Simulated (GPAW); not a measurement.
A calculation with GPAW 26.7.0 of TiTe (ASE script, structure typed inline):

Contents of run.py:

```python
from ase import Atoms
from ase.dft.bandgap import bandgap
from ase.io import write
from ase.units import Bohr, GPa
from gpaw import GPAW, PW
from gpaw.elf import elf_from_dft_calculation

atoms = Atoms(['Ti', 'Te'],
              cell=[[0.0, 3.31059896, 3.31059896],
                    [3.31059896, 0.0, 3.31059896],
                    [3.31059896, 3.31059896, 0.0]],
              scaled_positions=[[0.0, 0.0, 0.0],
                                [0.25, 0.25, 0.25]],
              pbc=True)

calc = GPAW(mode=PW(600),
            xc='PBE',
            kpts={'size': (7, 7, 7), 'gamma': True},
            occupations={'name': 'fermi-dirac', 'width': 0.05},
            nbands=19,
            convergence={'density': 1e-05, 'energy': 1e-05},
            maxiter=150,
            txt='gpaw.txt')
atoms.calc = calc
energy = atoms.get_potential_energy()
forces = atoms.get_forces()
stress = atoms.get_stress()
calc.write('gs.gpw')
write('result.traj', atoms)
print(f'Energy: {energy:.6f} eV')
print('Forces (eV/A):')
print(forces.round(4))
print('Stress (GPa):', (stress / GPa).round(3))
print('Fermi level:', round(calc.get_fermi_level(), 4), 'eV')
print(f'Gap: {bandgap(calc)[0]:.4f} eV, direct: {bandgap(calc, direct=True)[0]:.4f} eV')

# fields on the real-space grid
write('density.cube', atoms, data=calc.get_pseudo_density() * Bohr**3)
write('potential.cube', atoms, data=calc.get_electrostatic_potential())
write('elf.cube', atoms, data=elf_from_dft_calculation(calc).data)
```

Potentials or basis: GPAW PAW data sets (gpaw-data 1.2.1), pw.

Launch:

```sh
$ OMP_NUM_THREADS=1 python run.py
```

The cell comes from a database or a generator and needn't be the stable form of this composition.

Q: Write the same calculation in another form: native input, Cartesian positions.

A: As run:

run.py

```python
from ase.io import read
from gpaw import PW
from gpaw.dft import DFT

atoms = read('TiTe.xyz')

dft = DFT(atoms,
          mode=PW(600),
          xc='PBE',
          kpts={'size': (7, 7, 7), 'gamma': True},
          occupations={'name': 'fermi-dirac', 'width': 0.05},
          nbands=19,
          convergence={'density': 1e-05, 'energy': 1e-05},
          maxiter=150,
          txt='gpaw.txt')
print(f'Energy: {dft.calculate_energy():.6f} eV')
print('Forces (eV/A):')
print(dft.calculate_forces().round(4))
print('Stress (eV/A^3):', dft.calculate_stress().round(6))
dft.write_gpw_file('gs.gpw')
```

File TiTe.xyz:

```xyz
2
Lattice="0.0000000000 3.3105989600 3.3105989600 3.3105989600 0.0000000000 3.3105989600 3.3105989600 3.3105989600 0.0000000000" Properties=species:S:1:pos:R:3 pbc="T T T"
Ti     0.0000000000      0.0000000000      0.0000000000
Te     1.6552994800      1.6552994800      1.6552994800
```

Potentials or basis: GPAW PAW data sets (gpaw-data 1.2.1), pw.

Run with:

```sh
$ OMP_NUM_THREADS=1 python run.py
```

Both were run:

|  | ASE script, structure typed inline | native input, Cartesian positions |
| --- | --- | --- |
| Pressure | -6.5 GPa | -6.5 GPa |
| Band gap on the k mesh | none (metal or under the smearing width) | none (metal or under the smearing width) |

Keys that steer only the numerical path or the files written may differ.

Cost: of two timed runs behind this (PBE single point; inputs of 2 atoms), the shorter took 21 s of wall time and the longer 23 s, on one thread of Arm Neoverse V1. The hosts were shared, so the times are rough.
